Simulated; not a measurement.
# Sc₂Al: relaxed-ion elastic tensor

These are results of an electronic-structure code, DFT PBE, scalar-relativistic, plane waves, PAW, not measurements. Cutoff 420 eV, 20×20×20 k-points (Γ-centred), Fermi-Dirac smearing of 0.15 eV. No spin polarisation.

Relaxed structure:
```
CELL_PARAMETERS angstrom
-1.58578 1.58578 6.37933
1.58578 -1.58578 6.37933
1.58578 1.58578 -6.37933
ATOMIC_POSITIONS crystal
Sc 0.34559 0.34559 0.00000
Sc 0.65441 0.65441 0.00000
Al 0.00000 0.00000 0.00000
```

The cell was found from a structure generator's guess, not taken from experiment. In a metal, frequencies and elastic constants depend on the k mesh and the smearing, soft modes and shear constants most.

Question: Give the relaxed-ion elastic constants (GPa, Voigt order xx yy zz yz xz xy, on the Cartesian axes of the cell above).

Answer:
```
114.0  23.7  59.4   0.0   0.0   0.0
 23.7 114.0  59.4   0.0   0.0   0.0
 59.4  59.4  87.1   0.0   0.0   0.0
  0.0   0.0   0.0  71.2   0.0   0.0
  0.0   0.0   0.0   0.0  71.2   0.0
  0.0   0.0   0.0   0.0   0.0  42.5
```

Question: Is the crystal stable against homogeneous strain?

Answer: Yes: the least eigenvalue of the tensor is 24.6 GPa.

Question: And the moduli of a polycrystal (Hill averages)?

Answer: B = 67 GPa, G = 40 GPa, E = 101 GPa, ν = 0.25.

The PBE elastic-constant run behind this (3 atoms in its input) needed 15 min of wall time on one thread of AMD EPYC 9R45 (Zen 5), with a peak memory of 2.5 GiB. The command was `dft run input.yaml --threads 1 --pin off --max-ram 2560MiB --backend cpu --events-out ev --progress --plain --runs-dir out`. The host was shared, and the program was a development build.
